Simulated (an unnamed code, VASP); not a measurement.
Two plane-wave programs on Ni

```
Ni
1.0
     3.85615    0.00000    0.00000
    -1.92807    3.33952    0.00000
     0.00000    0.00000    4.33906
Ni
4
Direct
  0.00000 0.00000 0.25000
  0.00000 0.00000 0.75000
  0.33333 0.66667 0.75000
  0.66667 0.33333 0.25000
```

Alike in both runs: task relaxation of cell and atoms; functional PBE; k mesh 15 × 15 × 10; occupations gaussian, width 0.1 eV; no spin polarisation.

|  | VASP | unnamed code |
| --- | --- | --- |
| version | VASP 6.6.1 | unnamed code |
| potentials or method | VASP PAW PBE potentials, release 64 (Ni) | scalar-relativistic, plane waves, PAW |
| plane-wave cutoff (eV) | 600 | 420 |
| valence electrons in the cell | 40 | 72 |

|  | VASP | unnamed code | unnamed code less VASP |
| --- | --- | --- | --- |
| gap on the k mesh at the Fermi level, each at its own relaxed structure (eV) | none | none | - |
| relaxed volume (Å³/atom) | 13.99 | 13.99 | +0.003 |
| relaxed cell length with the largest relative difference (Å) | 4.329 | 4.332 | +0.0032 |

A gap of «none» marks a metal or a gap that the smearing closes. The two sets of potentials don't hold the same shells in valence.

Caveats: the run has no spin polarisation. Spin polarisation is off, so any magnetic state and its effect on volume and gap are missing.
